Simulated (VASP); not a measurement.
# MgH₂: A learned difference between two levels of theory, by structures for the difference

MgH₂, Pbcn (no. 60), 24 atoms in the cell. PBE, delta-learned machine-learned force field; PAW potentials Mg, H (PBE set).

| Structures for the difference | Force error with the learned difference (meV/Å) | Force error of the base level alone (meV/Å) | Time for a frame with the difference (s) | Time for a frame at the target level (s) | Time (s) |
|---|---|---|---|---|---|
| 8 | 2.5 | 28.0 | 13.2 | 47.2 | 943 |
| 17 | 2.1 | 28.0 | 10.6 | 50.2 | 1419 |

## Input of the first row

INCAR.step1:
```
PREC = Normal ; ENCUT = 330
EDIFF = 1E-6 ; ISMEAR = 0
SIGMA = 0.05 ; ALGO = Normal
LREAL = Auto ; LASPH = True
NELM = 80 ; NELMIN = 4
LWAVE = False ; LCHARG = False
GGA = PE ; KPAR = 4
IBRION = 11 ; ISIF = 2
NSW = 8 ; ISYM = 0
```

INCAR.step2, as INCAR.step1 but for:
```
- GGA = PE
+ METAGGA = R2SCAN
+ LMIXTAU = True
```

INCAR.step3:
```
ML_LMLFF = True ; ML_MODE = select
ML_ICRITERIA = 0 ; ML_CTIFOR = 0.002
LWAVE = False ; LCHARG = False
```

INCAR.step4:
```
ML_LMLFF = True ; ML_MODE = refit
LWAVE = False ; LCHARG = False
```

INCAR.step7:
```
PREC = Normal ; ENCUT = 330
EDIFF = 1E-6 ; ISMEAR = 0
SIGMA = 0.05 ; ALGO = Normal
LREAL = Auto ; LASPH = True
NELM = 80 ; NELMIN = 4
LWAVE = False ; LCHARG = False
GGA = PE ; KPAR = 4
IBRION = 11 ; ISIF = 2
NSW = 8 ; ISYM = 0
ML_LMLFF = True ; ML_MODE = delta
ML_OUTPUT_MODE = 1
```

KPOINTS.step1:
```
k-points
0
Monkhorst-Pack
  2 2 2
```

KPOINTS.step3:
```
k-points
0
Gamma
  1 1 1
```

POSCAR.fr.step1:
```
  0.537387673448    0.207847134077    0.781357505633
  0.045074578601    0.706484896569    0.298689723365
  0.962795382640    0.296165942105    0.198383346552
  0.442000566846    0.791570864775    0.729338748392
  0.474548230394    0.778579863137    0.209443723324
  0.964506178893    0.272884963872    0.704189119177
  0.536948070708    0.202473705627    0.289148616343
  0.033840000598    0.709330484771    0.798182700321
  0.194332881663    0.368739036972    0.916974039445
  0.714144578405    0.874720027406    0.388418218847
  0.025970229561    0.392393947774    0.366825524211
  0.519147832731    0.899644335461    0.865887948350
  0.120912320929    0.954191032248    0.255713865303
  0.630351673823    0.451183080379    0.764907604117
  0.153336243534    0.749972143976    0.958436930088
  0.636336430626    0.258505069547    0.481812705840
  0.355145864988    0.733888844232    0.537663656718
  0.858676819758    0.212858485373    0.043190682581
  0.383518111027    0.553900045933    0.211730048084
  0.890677073608    0.026977939690    0.749289221088
  0.480134490769    0.097961226315    0.131741385673
  0.989207205007    0.595211663280    0.638219635184
  0.285572610812    0.134768347013    0.602899819381
  0.795419258537    0.625558496496    0.096238932095

  0.537346393828    0.206777167795    0.782607645793
  0.045045181738    0.706453856756    0.298455075694
  0.962584739284    0.296180735535    0.199531787772
  0.441909680028    0.791078573515    0.729339626266
  0.473610658392    0.779771490173    0.208913371256
  0.965016726085    0.273310832579    0.704272644009
  0.536426186805    0.202024424560    0.289831352737
  0.034321959402    0.709181093763    0.798298125187
  0.193852940568    0.374285807573    0.913521494320
  0.719559812449    0.873862027190    0.386940576535
  0.024845929683    0.392653704379    0.370337341257
  0.523658350951    0.898369133323    0.866317382047
  0.120632865831    0.951848073648    0.257799193115
  0.623785386167    0.452224730451    0.765970563898
  0.149040898160    0.751421289216    0.964344930353
  0.637179217654    0.261339810550    0.481882322751
  0.353634401147    0.731784870259    0.542010056002
  0.860215147468    0.214303282120    0.042570479344
  0.383288334317    0.551544973921    0.210231112812
  0.887104232084    0.022610488246    0.751751529129
  0.481917302938    0.099082728251    0.124184708569
  0.990789522974    0.597800542274    0.636775869693
  0.282140544667    0.134764418808    0.606123413834
  0.796482238896    0.623779405062    0.097700457652

  0.537317302173    0.206035150712    0.783516288319
  0.045007215985    0.706381655401    0.298366898828
  0.962458457729    0.296073678341    0.200352638168
  0.441957187907    0.790763256898    0.729246372687
  0.472891244306    0.780679543021    0.208565511375
  0.965398797127    0.273607341284    0.704335035261
  0.536022189510    0.201802368617    0.290336007193
  0.034743727726    0.709085821367    0.798351463272
  0.194843532994    0.377963437682    0.910008459557
  0.722529738373    0.872986210043    0.386880458323
  0.024407659788    0.392553892105    0.372777924519
  0.527265840834    0.897447812094    0.866259700484
  0.120861318673    0.951249307827    0.259094088978
  0.618943185562    0.452970181676    0.766965799884
  0.145712508955    0.752908042114    0.968823440884
  0.638514421362    0.264017575199    0.479317207279
  0.352620255057    0.730057022769    0.545182897577
  0.860150386833    0.215933145541    0.042613869978
  0.383320156383    0.548574416448    0.209689991480
  0.883499328063    0.020841385219    0.753338115454
  0.483482812136    0.099464924951    0.118384345537
  0.991775028611    0.598849903962    0.634754433659
  0.280827836358    0.134104102440    0.607955566061
  0.796953852060    0.622840923475    0.098888360207

[... 45 lines left out ...]
  0.493856105649    0.106872834796    0.074590621582
  0.992601623825    0.594508155894    0.622844633988
  0.286775091424    0.114468918129    0.624076605297
  0.799383729624    0.612524509879    0.123389508466

  0.480170346527    0.105269561752    0.902763304480
  0.973593058273    0.677144851333    0.381379005932
  0.891980979251    0.181635890915    0.343201019959
  0.428011986044    0.702007236915    0.785117680184
  0.401384795642    0.700438609550    0.326069530659
  0.913839229995    0.194912514984    0.829315783460
  0.478044823780    0.125973662348    0.388434928982
  0.986048402605    0.620768509978    0.907942568433
  0.139008868727    0.280031640323    0.027836155571
  0.639103179416    0.785987480047    0.439105564445
  0.002098756319    0.324423436093    0.461370122704
  0.515914528358    0.764561195749    0.955325487513
  0.039237924132    0.868722071317    0.467682798606
  0.568765948461    0.356741680439    0.920026874849
  0.100471546212    0.687379443960    0.053149246717
  0.590394248890    0.138013237417    0.575200561499
  0.302032600236    0.607585834667    0.667801497869
  0.777464265205    0.153592329221    0.161525907676
  0.336870693439    0.457420583975    0.341657025712
  0.798131006035    0.933415599057    0.893596218920
  0.404607853446    0.027060493982    0.225114535108
  0.927189760734    0.513185549514    0.749490382659
  0.237507277519    0.015794590716    0.662926172169
  0.736128429141    0.515280762233    0.235337033547

  0.461671990695    0.138643734411    0.938093104660
  0.996446853766    0.594640995937    0.422877717873
  0.892240380865    0.203189206037    0.338188511441
  0.420023059402    0.679752890149    0.819232144589
  0.415895883394    0.692373269996    0.318486325028
  0.902685955062    0.173972762547    0.830289595360
  0.456274295332    0.129296129263    0.433186024686
  0.978902981382    0.604040032664    0.918149589799
  0.121269110654    0.265750251806    0.038229444301
  0.658735410284    0.776543458475    0.532490171954
  0.962879657529    0.308065286193    0.497877904584
  0.427789465773    0.824364405245    0.021943561806
  0.059030494876    0.896901740571    0.328085336688
  0.588864237114    0.368473309845    0.866493963153
  0.096051606442    0.690598112541    0.088369696419
  0.633177239842    0.143776499606    0.587502074466
  0.314569190846    0.539222207710    0.679462972684
  0.772125877152    0.114631765776    0.166147396951
  0.358659284726    0.446837110270    0.326835992913
  0.755491542720    0.919925385792    0.955267378808
  0.426019720290    0.022100208793    0.256661254597
  0.966657426789    0.460673107444    0.752306263562
  0.234563565767    0.992763575664    0.759956514267
  0.729021709275    0.558912606023    0.243139155762
```

POSCAR.fr.step2:
```
  0.537387673448    0.207847134077    0.781357505633
  0.045074578601    0.706484896569    0.298689723365
  0.962795382640    0.296165942105    0.198383346552
  0.442000566846    0.791570864775    0.729338748392
  0.474548230394    0.778579863137    0.209443723324
  0.964506178893    0.272884963872    0.704189119177
  0.536948070708    0.202473705627    0.289148616343
  0.033840000598    0.709330484771    0.798182700321
  0.194332881663    0.368739036972    0.916974039445
  0.714144578405    0.874720027406    0.388418218847
  0.025970229561    0.392393947774    0.366825524211
  0.519147832731    0.899644335461    0.865887948350
  0.120912320929    0.954191032248    0.255713865303
  0.630351673823    0.451183080379    0.764907604117
  0.153336243534    0.749972143976    0.958436930088
  0.636336430626    0.258505069547    0.481812705840
  0.355145864988    0.733888844232    0.537663656718
  0.858676819758    0.212858485373    0.043190682581
  0.383518111027    0.553900045933    0.211730048084
  0.890677073608    0.026977939690    0.749289221088
  0.480134490769    0.097961226315    0.131741385673
  0.989207205007    0.595211663280    0.638219635184
  0.285572610812    0.134768347013    0.602899819381
  0.795419258537    0.625558496496    0.096238932095

  0.537346393828    0.206777167795    0.782607645793
  0.045045181738    0.706453856756    0.298455075694
  0.962584739284    0.296180735535    0.199531787772
  0.441909680028    0.791078573515    0.729339626266
  0.473610658392    0.779771490173    0.208913371256
  0.965016726085    0.273310832579    0.704272644009
  0.536426186805    0.202024424560    0.289831352737
  0.034321959402    0.709181093763    0.798298125187
  0.193852940568    0.374285807573    0.913521494320
  0.719559812449    0.873862027190    0.386940576535
  0.024845929683    0.392653704379    0.370337341257
  0.523658350951    0.898369133323    0.866317382047
  0.120632865831    0.951848073648    0.257799193115
  0.623785386167    0.452224730451    0.765970563898
  0.149040898160    0.751421289216    0.964344930353
  0.637179217654    0.261339810550    0.481882322751
  0.353634401147    0.731784870259    0.542010056002
  0.860215147468    0.214303282120    0.042570479344
  0.383288334317    0.551544973921    0.210231112812
  0.887104232084    0.022610488246    0.751751529129
  0.481917302938    0.099082728251    0.124184708569
  0.990789522974    0.597800542274    0.636775869693
  0.282140544667    0.134764418808    0.606123413834
  0.796482238896    0.623779405062    0.097700457652

  0.537317302173    0.206035150712    0.783516288319
  0.045007215985    0.706381655401    0.298366898828
  0.962458457729    0.296073678341    0.200352638168
  0.441957187907    0.790763256898    0.729246372687
  0.472891244306    0.780679543021    0.208565511375
  0.965398797127    0.273607341284    0.704335035261
  0.536022189510    0.201802368617    0.290336007193
  0.034743727726    0.709085821367    0.798351463272
  0.194843532994    0.377963437682    0.910008459557
  0.722529738373    0.872986210043    0.386880458323
  0.024407659788    0.392553892105    0.372777924519
  0.527265840834    0.897447812094    0.866259700484
  0.120861318673    0.951249307827    0.259094088978
  0.618943185562    0.452970181676    0.766965799884
  0.145712508955    0.752908042114    0.968823440884
  0.638514421362    0.264017575199    0.479317207279
  0.352620255057    0.730057022769    0.545182897577
  0.860150386833    0.215933145541    0.042613869978
  0.383320156383    0.548574416448    0.209689991480
  0.883499328063    0.020841385219    0.753338115454
  0.483482812136    0.099464924951    0.118384345537
  0.991775028611    0.598849903962    0.634754433659
  0.280827836358    0.134104102440    0.607955566061
  0.796953852060    0.622840923475    0.098888360207

[... 45 lines left out ...]
  0.493856105649    0.106872834796    0.074590621582
  0.992601623825    0.594508155894    0.622844633988
  0.286775091424    0.114468918129    0.624076605297
  0.799383729624    0.612524509879    0.123389508466

  0.480170346527    0.105269561752    0.902763304480
  0.973593058273    0.677144851333    0.381379005932
  0.891980979251    0.181635890915    0.343201019959
  0.428011986044    0.702007236915    0.785117680184
  0.401384795642    0.700438609550    0.326069530659
  0.913839229995    0.194912514984    0.829315783460
  0.478044823780    0.125973662348    0.388434928982
  0.986048402605    0.620768509978    0.907942568433
  0.139008868727    0.280031640323    0.027836155571
  0.639103179416    0.785987480047    0.439105564445
  0.002098756319    0.324423436093    0.461370122704
  0.515914528358    0.764561195749    0.955325487513
  0.039237924132    0.868722071317    0.467682798606
  0.568765948461    0.356741680439    0.920026874849
  0.100471546212    0.687379443960    0.053149246717
  0.590394248890    0.138013237417    0.575200561499
  0.302032600236    0.607585834667    0.667801497869
  0.777464265205    0.153592329221    0.161525907676
  0.336870693439    0.457420583975    0.341657025712
  0.798131006035    0.933415599057    0.893596218920
  0.404607853446    0.027060493982    0.225114535108
  0.927189760734    0.513185549514    0.749490382659
  0.237507277519    0.015794590716    0.662926172169
  0.736128429141    0.515280762233    0.235337033547

  0.461671990695    0.138643734411    0.938093104660
  0.996446853766    0.594640995937    0.422877717873
  0.892240380865    0.203189206037    0.338188511441
  0.420023059402    0.679752890149    0.819232144589
  0.415895883394    0.692373269996    0.318486325028
  0.902685955062    0.173972762547    0.830289595360
  0.456274295332    0.129296129263    0.433186024686
  0.978902981382    0.604040032664    0.918149589799
  0.121269110654    0.265750251806    0.038229444301
  0.658735410284    0.776543458475    0.532490171954
  0.962879657529    0.308065286193    0.497877904584
  0.427789465773    0.824364405245    0.021943561806
  0.059030494876    0.896901740571    0.328085336688
  0.588864237114    0.368473309845    0.866493963153
  0.096051606442    0.690598112541    0.088369696419
  0.633177239842    0.143776499606    0.587502074466
  0.314569190846    0.539222207710    0.679462972684
  0.772125877152    0.114631765776    0.166147396951
  0.358659284726    0.446837110270    0.326835992913
  0.755491542720    0.919925385792    0.955267378808
  0.426019720290    0.022100208793    0.256661254597
  0.966657426789    0.460673107444    0.752306263562
  0.234563565767    0.992763575664    0.759956514267
  0.729021709275    0.558912606023    0.243139155762
```

6 further input files aren't shown.

Commands (each step's output is kept before the next begins):
```
cat potpaw_PBE.64/Mg/POTCAR potpaw_PBE.64/H/POTCAR > POTCAR
# POSCAR.fr: 7 further structures after the one in POSCAR, taken evenly from ML_AB
cp INCAR.step1 INCAR
cp KPOINTS.step1 KPOINTS
cp POSCAR.step1 POSCAR
mpirun -np 4 vasp_std < POSCAR.fr > vasp.out
# POSCAR.fr: 7 further structures after the one in POSCAR, taken evenly from ML_AB
cp INCAR.step2 INCAR
mpirun -np 4 vasp_std < POSCAR.fr > vasp.out
# ML_AB written from the two interactive runs: energies, forces and stresses of the target level less those of the base level
cp INCAR.step3 INCAR
cp KPOINTS.step3 KPOINTS
cp POSCAR.step3 POSCAR
mpirun -np 4 vasp_gam > vasp.out
cp ML_ABN ML_AB
cp INCAR.step4 INCAR
mpirun -np 4 vasp_gam > vasp.out
# POSCAR.test: 7 further structures after the one in POSCAR, taken evenly from XDATCAR of a force-field run
cp INCAR.step1 INCAR
cp KPOINTS.step1 KPOINTS
cp POSCAR.step5 POSCAR
mpirun -np 4 vasp_std < POSCAR.test > vasp.out
# POSCAR.test: 7 further structures after the one in POSCAR, taken evenly from XDATCAR of a force-field run
cp INCAR.step2 INCAR
mpirun -np 4 vasp_std < POSCAR.test > vasp.out
cp ML_FFN ML_FF
# POSCAR.test: 7 further structures after the one in POSCAR, taken evenly from XDATCAR of a force-field run
cp INCAR.step7 INCAR
mpirun -np 4 vasp_std < POSCAR.test > vasp.out
```

Changes of the last row against the first:
```
(steps 1 and 2)
- NSW = 8
+ NSW = 17
```

VASP 6.6.1 took 943 s on 4 cores (AMD EPYC 7R13 (Zen 3)), a shared host.
